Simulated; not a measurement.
# CuScO2: the band gap up the ladder of functionals

An exercise on one series of results from a longer session: the logs are not shown, and one member is left open.

Program: an electronic-structure code. PAW datasets, plane waves. Values at 0 K without nuclear motion; spin polarisation is off, and the phase may be a hypothetical one.

## The cell

The cell was relaxed beforehand with r2SCAN.

It is trigonal, R-3m (No. 166); a = 3.216 Å, c = 17.031 Å in the conventional setting, 12.71 Å³ an atom. Around Cu lie 2 O at 1.82 Å; around Sc lie 6 O at 2.12 Å; around O lie 1 Cu at 1.82 Å and 3 Sc at 2.12 Å.

Coordinates:

```cif
data_structure
_symmetry_space_group_name_H-M 'R-3m:H'
_symmetry_Int_Tables_number 166
_cell_length_a 3.2159
_cell_length_b 3.2159
_cell_length_c 17.0306
_cell_angle_alpha 90.000
_cell_angle_beta 90.000
_cell_angle_gamma 120.000
_cell_volume 152.53
loop_
_atom_site_label
_atom_site_type_symbol
_atom_site_symmetry_multiplicity
_atom_site_Wyckoff_symbol
_atom_site_fract_x
_atom_site_fract_y
_atom_site_fract_z
_atom_site_occupancy
Cu1 Cu 3 a 0.00000 0.00000 0.00000 1
Sc1 Sc 3 b 0.33333 0.66667 0.16667 1
O1 O 6 c 0.00000 0.00000 0.10696 1
```

Set-up of the first run:

The input, input.yaml:

```yaml
crystal:
  lattice:
    - [1.6079294798, 0.928338518, 5.6768701795]
    - [-1.6079294798, 0.928338518, 5.6768701795]
    - [0.0, -1.856677036, 5.6768701795]
  atoms:
    - { symbol: Cu, position: [0.0, 0.0, 0.0] }
    - { symbol: Sc, position: [0.5, 0.5, 0.5] }
    - { symbol: O, position: [0.1069597851, 0.1069597851, 0.1069597851] }
    - { symbol: O, position: [0.8930402149, 0.8930402149, 0.8930402149] }
kpoints:
  mp_grid: { grid: [10, 10, 10] }
  band_path:
    path:
      - [[0.0, 0.0, 0.0], [0.5, 0.5, 0.5], [0.8155052951324, 0.1844947048676, 0.5]]
      - [[0.5, -0.1844947048676, 0.1844947048676], [0.5, -3.162912671684e-18, 2.008349174849e-17], [0.0, 0.0, 0.0], [0.3422473524338, -0.3422473524338, -5.452191072852e-18]]
      - [[0.6577526475662, -3.715250336392e-17, 0.3422473524338], [0.5, -5.61237614894e-17, 0.5], [0.0, 0.0, 0.0]]
    npoints: 10
hamiltonian:
  xc: pbe
scf:
  occupations: { method: fermi_dirac, width: 0.02 }
  n_extra_bands: 5
output:
  forces: true
  stress: true
  eigenvalues: true
```

Launch:

```
dft run input.yaml --threads 2 --pin off --max-ram 2211MiB --backend cpu --events-out ev --progress --plain --runs-dir out
```

Steps of the session up to this table: PBE band path; r2SCAN at the same geometry; HSE06 at the same geometry; PBE0 at the same geometry; LDA; DDH-PBE0; Hartree-Fock; Single point with r2SCAN0.

One of the session's tables, all rows but one given; the rest of the session is left out.

| level | gap (eV) |
| --- | --- |
| PBE | 2.23 |
| r2SCAN | ? |
| HSE06 | 3.60 |
| PBE0 | 4.33 |
| LDA | 2.20 |
| DDH-PBE0 | 3.61 |
| Hartree-Fock | 11.98 |
| r2SCAN0 | 4.54 |

Estimate the missing values for r2SCAN.

As computed: gap (eV): 2.47. In the column «gap (eV)» it lies between PBE (2.23) and HSE06 (3.60).

Meshes: PBE 10×10×10, r2SCAN 10×10×10, HSE06 6×6×6, PBE0 6×6×6, LDA 10×10×10, DDH-PBE0 6×6×6, Hartree-Fock 6×6×6, r2SCAN0 6×6×6

Against HSE06, PBE is short by 1.37 eV, at 62 % of it, and r2SCAN 69 %. PBE0 lies 0.73 eV above HSE06, which differs from it by screening the long-range exchange. The levels disagree on whether the gap is direct.

Caveats from the session: Warnings in the runs' records: stress exchange threshold loose, stress scf threshold loose.

Cost: 8 timed runs behind this (inputs of 4 atoms) took 6.4 s to 5.1 min of wall time each (median 3.3 min), on 2 threads of Arm Neoverse V1. Among them: PBE band structure, 6.4 s; LDA single point, 6.5 s; r2SCAN single point, 17 s; PBE0 single point, 3.3 min; HSE06 single point, 3.4 min; r2SCAN0 single point, 5.1 min. This isn't a like-for-like benchmark. The hosts were shared, so the times are rough. The program was a development build.
